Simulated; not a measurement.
## Equation of state of tungsten, diamond

Computed with DFT, PBE, plane waves (420 eV) with PAW, scalar-relativistic.

The cell is scaled uniformly from the relaxed one, with fractional coordinates and shape fixed. Energies are extrapolated to zero smearing, pressures are those at the given smearing. Magnetic state: spin not included.

```json
{"V (Å³/atom)": "21.821", "E − E₀ (meV/atom)": "160.4", "P (GPa)": "19.51"}
{"V (Å³/atom)": "22.813", "E − E₀ (meV/atom)": "65.7", "P (GPa)": "11.69"}
{"V (Å³/atom)": "23.805", "E − E₀ (meV/atom)": "14.8", "P (GPa)": "5.27"}
{"V (Å³/atom)": "24.796", "E − E₀ (meV/atom)": "0.0", "P (GPa)": "-0.02"}
{"V (Å³/atom)": "25.788", "E − E₀ (meV/atom)": "15.0", "P (GPa)": "-4.39"}
{"V (Å³/atom)": "26.780", "E − E₀ (meV/atom)": "54.5", "P (GPa)": "-7.99"}
{"V (Å³/atom)": "27.772", "E − E₀ (meV/atom)": "114.2", "P (GPa)": "-10.95"}
```

(1) Fit a third-order Birch-Murnaghan equation.

## Answers

(1) V₀ = 24.76 Å³/atom, B₀ = 120 GPa, B₀′ = 3.8.

Run times: 7 timed runs behind this (PBE equation of state; inputs of 2 atoms) needed 3.3 to 3.6 s of wall time each (median 3.5 s), on one thread of Intel Xeon Platinum 8259CL (Skylake/Cascade Lake). The hosts were shared with other jobs. The program was a development build.
